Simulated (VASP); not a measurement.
# InGa3N4: phonons with PBEsol

InGa3N4:

```xyz
8
Lattice="-3.2587 0.0000 0.0000 0.0000 0.0059 -5.3196 0.0000 -5.6843 0.0064" Properties=species:S:1:pos:R:3 pbc="T T T"
In   -1.6293   -0.9293   -5.3181
Ga    0.0000   -3.7882   -0.0115
Ga    0.0000   -1.9278   -2.6513
Ga   -1.6293   -4.7001   -2.6585
N    -1.6293   -0.9331   -3.1679
N     0.0000   -3.7924   -3.3523
N     0.0000   -2.0270   -0.7328
N    -1.6293   -4.6185   -0.7006
```

The cell was built by a generator and needn't be a form met in nature.

```yaml
Program: VASP 6.6.1
Task: phonons
Functional: PBEsol
Potentials_or_basis: VASP PAW PBE potentials, release 64 (In_d, Ga_d, N)
Cutoff: 600 eV
k_mesh: 6 × 4 × 4
Occupations: gaussian, width 0.03 eV
Spin: no spin polarisation
By_perturbation_theory: no
Further_INCAR_settings: ALGO = Normal; EDIFF = 1e-08; IBRION = 6; POTIM = 0.015; NSW = 1
```

* Highest phonon frequency at Γ, LO-TO splitting left out: 686 cm⁻¹

Phonon frequencies in cm⁻¹ (negative: imaginary):
```
              q point                                                                                frequencies
(0.000, 0.000, 0.000)  0 0 0 103 119 129 154 174 209 273 285 305 488 492 500 513 528 542 550 571 607 611 654 686
```

Wall time 42 min on 4 MPI ranks on Intel(R) Xeon(R) Platinum 8488C (Sapphire Rapids), with other jobs on the host, peak memory 0.5 GiB a rank.
